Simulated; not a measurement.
Level of theory: DFT PBE, scalar-relativistic, plane waves, PAW. Settings: cutoff 420 eV, Γ-centred meshes spaced at most about 0.3 Å⁻¹, and about 0.25 Å⁻¹ or finer for metals (2π included), Gaussian smearing. No spin polarisation.

Each guess is relaxed in cell and atoms at zero pressure, on a coarse mesh first where it starts far from rest and then on a converged one. The steps can't lower the symmetry of the start, but it can rise. Energies are static (0 K, no zero-point motion).

Two unrelaxed guesses for ScSb2P3:

A.

```yaml
crystal:
  lattice:
    - [2.89782, -3.01646, 0.00000]
    - [2.89782, 3.01646, 0.00000]
    - [0.00000, 0.00000, 8.59065]
  atoms:
    - { symbol: Sc, position: [0.00000, 0.00000, 0.00000] }
    - { symbol: Sb, position: [0.50000, 0.50000, 0.26823] }
    - { symbol: Sb, position: [0.50000, 0.50000, 0.73177] }
    - { symbol: P, position: [0.00000, 0.50000, 0.50000] }
    - { symbol: P, position: [0.50000, 0.00000, 0.50000] }
    - { symbol: P, position: [0.50000, 0.50000, 0.00000] }
```

B.

```yaml
crystal:
  lattice:
    - [-2.95092, 2.95092, 3.96433]
    - [2.95092, -2.95092, 3.96433]
    - [2.95092, 2.95092, -3.96433]
  atoms:
    - { symbol: Sc, position: [0.50000, 0.50000, 0.00000] }
    - { symbol: Sb, position: [0.50000, 0.00000, 0.50000] }
    - { symbol: Sb, position: [0.00000, 0.50000, 0.50000] }
    - { symbol: P, position: [0.75000, 0.25000, 0.50000] }
    - { symbol: P, position: [0.25000, 0.75000, 0.50000] }
    - { symbol: P, position: [0.00000, 0.00000, 0.00000] }
```

**Question.** Which guess leads to the lower structure, and by how much?

**Answer.** A ends lower, by 0.72 eV/atom. A: Cmmm at 25.0 Å³/atom → P4/mmm at 22.5 Å³/atom; B: I4/mmm at 23.0 Å³/atom → I4/mmm at 27.4 Å³/atom. The shortest distance is 2.48 Å (Sc–P and P–P) in the end of A and 2.58 Å (Sb–P) in the end of B. End of A. Conventional cell: a = 3.506 Å, c = 10.971 Å. Around Sc lie 4 P at 2.48 Å; Sb is surrounded by 1 P at 2.74 Å and 4 P at 3.26 Å; P on a site of symmetry mmm is surrounded by 4 P at 2.48 Å; 1 more site not described. End of B. Conventional cell: a = 5.647 Å, c = 10.319 Å. Around Sc lie 4 Sb at 2.82 Å; around Sb lie 2 P at 2.58 Å, 2 P at 2.82 Å and 2 Sc at 2.82 Å; P on a site of symmetry -4m2 is surrounded by 2 Sb at 2.58 Å; 1 more site not described.

Ends held by symmetry can be saddle points. These runs have no spin–orbit coupling, which can matter for Sb.
